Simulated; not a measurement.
**MnNiP, settings compared**

The input file (plane waves):

```yaml
crystal:
  lattice:
    - [6.118177, 0.0, 0.0]
    - [-3.059088, 5.298499, 0.0]
    - [0.0, 0.0, 3.46205]
  atoms:
    - { symbol: Ni, position: [0.2557, 0.0, 0.0] }
    - { symbol: Ni, position: [0.7443, 0.7443, 0.0] }
    - { symbol: Ni, position: [0.0, 0.2557, 0.0] }
    - { symbol: P, position: [0.3333, 0.6667, 0.0] }
    - { symbol: P, position: [0.6667, 0.3333, 0.0] }
    - { symbol: P, position: [0.0, 0.0, 0.5] }
    - { symbol: Mn, position: [0.59, 0.0, 0.5] }
    - { symbol: Mn, position: [0.41, 0.41, 0.5] }
    - { symbol: Mn, position: [0.0, 0.59, 0.5] }
  symmetry: { tolerance: 0.0003 }
kpoints:
  mp_grid: { grid: [4, 4, 5], shift: [0, 0, 0] }
magnetization:
  spin_polarized: false
scf:
  occupations: { method: fermi_dirac }
hamiltonian:
  pseudopotentials: { kind: paw }
  xc: r2scan
basis:
  ecutwfc: 500
output:
  forces: true
  stress: true
  eigenvalues: true
```

The command:

```bash
dft run input.yaml --threads 1 --pin off --max-ram 2560MiB --backend cpu --events-out ev --progress --plain --runs-dir out
```

Origin of the cell: a known structure type with other elements, at an estimated volume, so it need not be a known compound.

The smearing width isn't typed, so it takes its default of 0.1 eV.

Output of this run (shortened):

```
SCF iter   1: F=—  HF=-31526.191227 eV  Δρ=5.83e-2  dr2=3.69e0  dr2_τ=2.40e-1
SCF iter   2: F=—  HF=-31528.338332 eV  Δρ=2.39e-1  dr2=6.16e1  dr2_τ=3.98e-1  recentre
SCF iter   3: F=—  HF=-31526.416972 eV  Δρ=2.69e-2  dr2=7.86e-1  dr2_τ=6.02e-3  defer=3
SCF iter   4: F=—  HF=-31526.380778 eV  Δρ=6.55e-3  dr2=2.94e-2  dr2_τ=1.55e-3  defer=2
SCF iter   5: F=—  HF=-31526.443128 eV  Δρ=4.03e-2  dr2=1.66e0  dr2_τ=1.41e-2  defer=2
[… 4 lines left out …]
SCF iter  10: F=—  HF=-31526.379511 eV  Δρ=3.45e-4  dr2=1.22e-4  dr2_τ=8.56e-7
SCF iter  11: F=—  HF=-31526.379511 eV  Δρ=9.22e-5  dr2=1.34e-5  dr2_τ=9.44e-8
SCF iter  12: F=—  HF=-31526.379504 eV  Δρ=4.95e-5  dr2=2.30e-6  dr2_τ=1.18e-7
SCF iter  13: F=—  HF=-31526.379504 eV  Δρ=1.53e-5  dr2=2.19e-7  dr2_τ=1.66e-8
SCF iter  14: F=-31526.379504 eV  HF=-31526.379504 eV  Δρ=4.50e-6  dr2=1.55e-8  dr2_τ=6.97e-10
SCF 1 converged in 14 iterations: F = -31526.379504 eV  dr2 = 1.55e-8
SCF converged after 14 iterations
Free energy (F): -31526.379504 eV
Harris-Foulkes:  -31526.379504 eV  (|F-HF|=7.20e-10)
Internal energy: -31525.983063 eV  (E = F + TS)
E sigma→0 (E₀):  -31526.181283 eV
Entropy (-TS):   -0.396441 eV (-44.049 meV/atom)
Fermi energy:    15.447874 eV
--- Per-component energies (eV) ---
  E_band       = -1698.476368
  E_kinetic    = 1984.100850
  E_local      = -18470.501193  (includes V_loc(G=0)·N_el)
  E_nonlocal   = 2754.903966
  E_hartree    = 7834.849094
  E_xc         = -740.477019
  E_vxc        = -1031.068418  (∫ρ·V_xc dr)
  E_paw        = -10601.615340  (= ΣΔE_a)
  E_vpaw       = -2673.475083  (= ΣTr[D̂ρ^β])
  E_aug_tail   = 0.000683  (compensation charges beyond the density's cutoff)
  E_vtau       = 67.873348  (kinetic-family band-sum trace: ∫τ·v_τ [+ j·A + Jᵃ·Aᵃ] dr)
  E_ewald      = -14285.222243
  E_core_change = -2.021862  (= ΣΔE_core)
  E_smearing   = -0.396441  (= −TS)
  Σ components = -31526.379504   (vs F -31526.379504, Δ=0.00e0)
--- Forces (eV/Å), atoms counted from 1 ---
  atom   1  Ni     0.165367    -0.000000     0.000000
[… 3 lines left out …]
  atom   5  P     -0.000000     0.000000     0.000000
  atom   6  P      0.000000    -0.000000     0.000000
  atom   7  Mn     0.305515    -0.000000     0.000000
  atom   8  Mn    -0.152758    -0.264584     0.000000
  atom   9  Mn    -0.152758     0.264584     0.000000
  max |Σ_I F_I| component: 1.11e-16 eV/Å
--- Stress (GPa, compression-positive) ---
      -32.070284       0.000000       0.000000
        0.000000     -32.070284       0.000000
        0.000000       0.000000     -18.807724
  P = ⅓ Tr σ = -27.6494 GPa (-276.494 kbar)
```

The same input was run again with these changes:

1. `hamiltonian.xc` r2scan → revpbe; `hamiltonian.pseudopotentials` { kind: paw } → { kind: nc, accuracy: standard }
2. `hamiltonian.dispersion` default → d4; `scf.mixing.preconditioner` default → ldos; `hamiltonian.hubbard` default → { sites: [{ species: Ni, l: d, u_eff: 3.0 }], double_counting: fll }
3. `scf.occupations.width` default → 0.05
4. `hamiltonian.pseudopotentials` { kind: paw } → { kind: nc, accuracy: standard }; `basis.ecutrho_ratio` default → 9

| run | end | SCF iterations | P (GPa) | max force component (eV/Å) | moment (μB) | ΔE(σ→0) (meV/atom) |
| --- | --- | --- | --- | --- | --- | --- |
| base | converged | 14 | -27.65 | 0.306 | – | 0 |
| 1 | converged | 12 | -60.53 | 0.825 | – | – |
| 2 | converged | 20 | -29.30 | 0.249 | – | – |
| 3 | converged | 14 | -28.08 | 0.255 | – | -1.75 |
| 4 | converged | 13 | -67.03 | 1.007 | – | – |

Energies are compared only where functional, datasets, charge and starting cell are the same.

Caveats of the base run: no spin polarisation, so a magnetic state may lie lower; the given cell is far from equilibrium, with atoms too close or a volume far off; the k mesh is coarse if the cell is a metal.

Run 1: forces of this functional can be a tenth off on datasets made under PBE; the cutoff lies below the datasets' advice.
Run 4: the cutoff lies below the datasets' advice; the norm-conserving files were made for PBE, not for this functional.

The base run ran for 17 s on 1 thread of AMD EPYC 9R14 (Zen 4) (shared host), peak memory 0.66 GiB, from the program's own first density.
